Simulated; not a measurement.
Theory: DFT PBE, scalar-relativistic, plane waves, PAW. All cells share a 420 eV cutoff and Γ-centred k meshes spaced at most about 0.3 Å⁻¹ (about 0.25 or finer for metals, 2π included). No spin polarisation.

Each guess is relaxed in cell and atoms at zero pressure, on a coarse mesh first where it starts far from rest and then on a converged one. The steps can't lower the symmetry of the start, but it can rise. Energies are static (0 K, no zero-point motion).

Two unrelaxed guesses for GaSb₂Te₂:

A.

```cif
data_structure
_symmetry_space_group_name_H-M 'P6/mmm'
_symmetry_Int_Tables_number 191
_cell_length_a 4.9561
_cell_length_b 4.9561
_cell_length_c 7.2107
_cell_angle_alpha 90.000
_cell_angle_beta 90.000
_cell_angle_gamma 120.000
_cell_volume 153.39
loop_
_atom_site_label
_atom_site_type_symbol
_atom_site_symmetry_multiplicity
_atom_site_Wyckoff_symbol
_atom_site_fract_x
_atom_site_fract_y
_atom_site_fract_z
_atom_site_occupancy
Ga1 Ga 1 b 0.00000 0.00000 0.50000 1
Sb1 Sb 2 e 0.00000 0.00000 0.17254 1
Te1 Te 2 d 0.33333 0.66667 0.50000 1
```

B.

```cif
data_structure
_symmetry_space_group_name_H-M 'Pn-3m:1'
_symmetry_Int_Tables_number 224
_cell_length_a 5.7234
_cell_length_b 5.7234
_cell_length_c 5.7234
_cell_angle_alpha 90.000
_cell_angle_beta 90.000
_cell_angle_gamma 90.000
_cell_volume 187.49
loop_
_atom_site_label
_atom_site_type_symbol
_atom_site_symmetry_multiplicity
_atom_site_Wyckoff_symbol
_atom_site_fract_x
_atom_site_fract_y
_atom_site_fract_z
_atom_site_occupancy
Ga1 Ga 2 a 0.00000 0.00000 0.00000 1
Sb1 Sb 4 c 0.75000 0.75000 0.75000 1
Te1 Te 4 b 0.25000 0.25000 0.25000 1
```

Question: Which guess leads to the lower structure, and by how much?

Answer: B ends lower, by 0.31 eV/atom. A: P6/mmm at 30.7 Å³/atom → P6/mmm at 43.0 Å³/atom; B: Pn-3m at 18.7 Å³/atom → Pn-3m at 30.9 Å³/atom. Counting Sb or Te atoms around Ga (for each partner element, those within 1.25 times its shortest distance or 1.15 times the sum of covalent radii, where it is the nearest in units of that sum or under 1.3), the end of A and the end of B both have Ga 8. The end of A holds Sb–Sb pairs (shortest 2.52 Å); in the end of B the shortest Sb–Sb distance is 4.78 Å. End of A. Conventional cell: a = 5.396 Å, c = 8.516 Å. Around Ga lie 2 Sb at 3.00 Å and 6 Te at 3.12 Å; Sb has 1 Sb at 2.52 Å and 1 Ga at 3.00 Å; Te has 3 Te at 3.12 Å and 3 Ga at 3.12 Å. End of B. Conventional cell: a = 6.764 Å. Ga has 4 Te at 2.93 Å and 4 Sb at 2.93 Å; Sb is surrounded by 2 Ga at 2.93 Å and 6 Te at 3.38 Å; around Te lie 2 Ga at 2.93 Å and 6 Sb at 3.38 Å.

Ends held by symmetry can be saddle points. Even the lowest of the cells shown lies +0.21 eV/atom against the elements. Spin–orbit coupling, which can matter for Sb and Te, is left out. In P6/mmm an odd number of electrons in the primitive cell allows no gap without spin; a larger cell or a magnetic state could open one. Some candidate types were left out of the draw beforehand, so a known form may be missing.
